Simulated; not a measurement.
These are results of DFT PBE, scalar-relativistic, plane waves, PAW, and for the lanthanide a 4f-in-core norm-conserving potential, in the program, not measurements. All cells share a 690 eV cutoff and Γ-centred k meshes spaced at most about 0.3 Å⁻¹ (about 0.25 or finer for metals, 2π included). No spin polarisation.

All energies are static (0 K, no zero-point motion).

Task: Which of these relaxed structures of Sm₃O is the lowest in energy?
A.

Space group P6/mmm (No. 191). a = 5.844 Å, b = 5.844 Å, c = 3.594 Å, α = 90.00°, β = 90.00°, γ = 120.00°
```csv
atom,site,symmetry,x,y,z
Sm,3f,mmm,0.5000,0.0000,0.0000
O,1a,6/mmm,0.0000,0.0000,0.0000
```

B.

Space group Pm-3m (No. 221). a = 4.575 Å, b = 4.575 Å, c = 4.575 Å, α = 90.00°, β = 90.00°, γ = 90.00°
| atom | site | symmetry | x | y | z |
| --- | --- | --- | --- | --- | --- |
| Sm | 3c | 4/mm.m | 0.0000 | 0.5000 | 0.5000 |
| O | 1a | m-3m | 0.0000 | 0.0000 | 0.0000 |

C.

Space group I4/mmm (No. 139). a = 3.999 Å, b = 3.999 Å, c = 13.197 Å, α = 90.00°, β = 90.00°, γ = 90.00°
```json
{"atom": "Sm", "site": "4d", "symmetry": "-4m2", "x": "0.0000", "y": "0.5000", "z": "0.2500"}
{"atom": "Sm", "site": "2b", "symmetry": "4/mmm", "x": "0.5000", "y": "0.5000", "z": "0.0000"}
{"atom": "O", "site": "2a", "symmetry": "4/mmm", "x": "0.0000", "y": "0.0000", "z": "0.0000"}
```

D.

Space group Im-3m (No. 229). a = 5.781 Å, b = 5.781 Å, c = 5.781 Å, α = 90.00°, β = 90.00°, γ = 90.00°
```json
{"atom": "Sm", "site": "6b", "symmetry": "4/mm.m", "x": "0.5000", "y": "0.0000", "z": "0.0000"}
{"atom": "O", "site": "2a", "symmetry": "m-3m", "x": "0.0000", "y": "0.0000", "z": "0.0000"}
```

E.

Space group Fm-3m (No. 225). a = 7.403 Å, b = 7.403 Å, c = 7.403 Å, α = 90.00°, β = 90.00°, γ = 90.00°
| atom | site | symmetry | x | y | z |
| --- | --- | --- | --- | --- | --- |
| Sm | 8c | -43m | 0.2500 | 0.2500 | 0.7500 |
| Sm | 4a | m-3m | 0.0000 | 0.0000 | 0.0000 |
| O | 4b | m-3m | 0.5000 | 0.0000 | 0.0000 |

Result: C. The next of these, D, lies 77 meV/atom higher. Forms: C I4/mmm; D Im-3m; B Pm-3m; A P6/mmm; E BiF3 (D0_3) type, Fm-3m. Counting Sm atoms around O (those within 1.25 times the shortest such distance or 1.15 times the sum of covalent radii, 1.27 where that leaves under three; a plus sign parts nearer from farther groups; the shortest distance is added where it exceeds 1.18 times the sum of covalent radii): C has O 4; D has O 6; B has O 12 from 3.2 Å; A has O 6; E has O 8+6 from 3.2 Å. All come from invented guesses.

In I4/mmm, Im-3m, Pm-3m, P6/mmm, Fm-3m an odd number of valence electrons (the lanthanide is held trivalent, its 4f shell in the core) allows no gap without spin; another valence of the lanthanide, a larger cell or a magnetic state could open one. Cells relaxed within their symmetry can be saddle points. Some candidate types were left out of the draw beforehand, so a known form may be missing.

The lanthanide is trivalent by construction, without f bands, f moments or other valences.
